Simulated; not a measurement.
## Migration: F started in the widest void in zincblende SiGe, 65 atoms, charge −1

Level of theory: DFT, PBEsol, PAW, plane waves.

Command:

```sh
dft run in.yaml --threads 8 --pin off --max-ram 118750MiB --runs-dir r --events-out ev --progress --plain --backend cuda --devices 0,
```

The input less its lattice and atoms:

```yaml
crystal:
  symmetry: { detect: false }
kpoints:
  mp_grid: { grid: [1, 1, 1], shift: [0.25, 0.25, 0.25] }
hamiltonian:
  xc: pbesol
total_charge: -1
scf:
  occupations: { method: fermi_dirac, width: 0.01 }
neb:
  images: 5
  f_tol: 0.06
  max_iterations: 90
  relax_end_points: true
```

First end, relaxed:

```xyz
65
Lattice="11.0795 0.0000 0.0000 0.0000 11.0795 0.0000 0.0000 0.0000 11.0795" Properties=species:S:1:pos:R:3 pbc="T T T"
Si   11.0748   11.0762   11.0794
Si    0.0011    0.0024    5.5456
Si   11.0704    5.5360    0.0088
Si   11.0746    5.5382    5.5336
Si    5.5346   11.0717    0.0090
Si    5.5366   11.0763    5.5336
Si    5.5332    5.5348    0.0094
Si    5.5393    5.5407    5.5189
Si    2.7705    2.7719   11.0782
Si    2.7758    2.7774    5.5522
Si    2.7553    8.3135    0.0089
Si    2.7705    8.3035    5.5468
Si    8.3123    2.7567    0.0090
Si    8.3021    2.7718    5.5466
Si    8.2992    8.3009   11.0755
Si    8.3123    8.3137    5.5314
Si    2.7699    0.0022    2.7770
Si    2.7576   11.0760    8.3128
Si    2.7575    5.5378    2.7714
Si    2.7430    5.5405    8.3150
Si    8.3034   11.0759    2.7714
Si    8.3126   11.0716    8.3106
Si    8.3125    5.5358    2.7670
Si    8.3127    5.5345    8.3093
Si    0.0011    2.7709    2.7770
Si   11.0749    2.7588    8.3129
Si   11.0751    8.3047    2.7715
Si   11.0703    8.3135    8.3107
Si    5.5367    2.7588    2.7716
Si    5.5392    2.7440    8.3153
Si    5.5348    8.3136    2.7669
Si    5.5333    8.3141    8.3095
Ge    1.3846    1.3856    1.3873
Ge    1.3875    1.3888    6.9225
Ge    1.3768    6.9259    1.3892
Ge    1.3687    6.9237    6.9299
Ge    6.9248    1.3780    1.3893
Ge    6.9225    1.3698    6.9299
Ge    6.9169    6.9177    1.3928
Ge    6.9291    6.9306    6.9180
Ge    4.1556    4.1567    1.3987
Ge    4.1665    4.1676    6.9423
Ge    4.1434    9.6965    1.3918
Ge    4.1556    9.7033    6.9316
Ge    9.6955    4.1445    1.3917
Ge    9.7022    4.1567    6.9316
Ge    9.6876    9.6885    1.3840
Ge    9.6955    9.6966    6.9191
Ge    4.1461    1.3890    4.1637
Ge    4.1536    1.3699    9.6985
Ge    4.1536    6.9238    4.1446
Ge    4.1418    6.9306    9.7052
Ge    9.6905    1.3858    4.1606
Ge    9.6925    1.3782    9.7008
Ge    9.6926    6.9261    4.1527
Ge    9.6959    6.9179    9.6927
Ge    1.3873    4.1477    4.1637
Ge    1.3688    4.1551    9.6984
Ge    1.3846    9.6922    4.1605
Ge    1.3766    9.6938    9.7008
Ge    6.9224    4.1551    4.1447
Ge    6.9290    4.1433    9.7053
Ge    6.9247    9.6940    4.1528
Ge    6.9165    9.6977    9.6925
F     5.5278    5.5298    8.3046
```

The last end differs by the jump below and was relaxed too.

Atom 65 (F) jumps. The converged band:

```tsv
image	path length (Å)	energy (eV)	x of the mover (Å)	y (Å)	z (Å)
0	0.00	0.000	5.528	5.530	8.305
1	0.50	0.162	5.792	5.794	8.569
2	0.99	0.324	6.070	6.071	8.846
3	1.49	0.130	6.352	6.353	9.128
4	1.98	-0.260	6.629	6.630	9.405
5	2.47	-0.459	6.886	6.888	9.662
6	2.97	-0.560	7.063	7.064	9.839
```

Highest image (2):

```xyz
65
Lattice="11.0795 0.0000 0.0000 0.0000 11.0795 0.0000 0.0000 0.0000 11.0795" Properties=species:S:1:pos:R:3 pbc="T T T"
Si   11.0690   11.0703    0.0003
Si    0.0098    0.0111    5.5447
Si   11.0555    5.5266   11.0737
Si    0.0039    5.5441    5.5357
Si    5.5253   11.0567   11.0736
Si    5.5428    0.0052    5.5357
Si    5.5063    5.5076   11.0542
Si    5.5624    5.5637    5.5385
Si    2.7756    2.7769    0.0218
Si    2.8002    2.8015    5.5762
Si    2.6792    8.3357    0.0310
Si    2.7756    8.3265    5.5516
Si    8.3344    2.6806    0.0310
Si    8.3252    2.7769    5.5516
Si    8.2852    8.2865   11.0612
Si    8.3344    8.3357    5.4553
Si    2.7686    0.0111    2.7859
Si    2.7596    0.0052    8.3188
Si    2.7596    5.5441    2.7800
Si    2.7624    5.5637    8.3385
Si    8.3037   11.0703    2.7656
Si    8.2976   11.0567    8.3013
Si    8.2976    5.5266    2.7520
Si    8.2782    5.5076    8.2824
Si    0.0098    2.7699    2.7859
Si    0.0039    2.7609    8.3188
Si   11.0690    8.3050    2.7656
Si   11.0555    8.2989    8.3013
Si    5.5428    2.7609    2.7799
Si    5.5624    2.7637    8.3384
Si    5.5253    8.2989    2.7520
Si    5.5063    8.2794    8.2824
Ge    1.3797    1.3810    1.3881
Ge    1.3974    1.3987    6.9336
Ge    1.3504    6.9081    1.3995
Ge    1.3860    6.9294    6.9267
Ge    6.9068    1.3517    1.3995
Ge    6.9281    1.3873    6.9267
Ge    6.8931    6.8944    1.3629
Ge    6.9828    6.9841    6.8433
Ge    4.1629    4.1642    1.4195
Ge    4.1908    4.1921    6.9669
Ge    4.1259    9.6932    1.3884
Ge    4.1629    9.7243    6.9390
Ge    9.6918    4.1272    1.3884
Ge    9.7230    4.1642    6.9390
Ge    9.6733    9.6746    1.3698
Ge    9.6918    9.6932    6.9020
Ge    4.1576    1.3987    4.1735
Ge    4.1506    1.3873    9.7042
Ge    4.1506    6.9294    4.1621
Ge    4.0672    6.9841    9.7589
Ge    9.6915    1.3810    4.1557
Ge    9.7029    1.3517    9.6829
Ge    9.7029    6.9081    4.1264
Ge    9.6664    6.8944    9.6692
Ge    1.3974    4.1589    4.1735
Ge    1.3860    4.1519    9.7042
Ge    1.3797    9.6928    4.1558
Ge    1.3504    9.7042    9.6829
Ge    6.9281    4.1519    4.1620
Ge    6.9828    4.0686    9.7588
Ge    6.9068    9.7042    4.1264
Ge    6.8931    9.6676    9.6692
F     6.0696    6.0710    8.8458
```

Q: What are the barriers forward and back?

A: 0.324 eV forward and 0.884 eV back, at the single k point (¼, ¼, ¼) without its symmetry partners and without charge corrections. The two differ because the ends are different sites or relaxed into different distortions; from the lower end the barrier is the larger one. The one k point singles out an axis, so the ends can be distorted along it and jumps that symmetry makes equal can differ. The highest image climbed; that it is a first-order saddle isn't proved.

Time: 45 s of wall time on one NVIDIA GB300 with 8 processor threads, on a host shared with other runs; peak host memory 2.8 GiB.
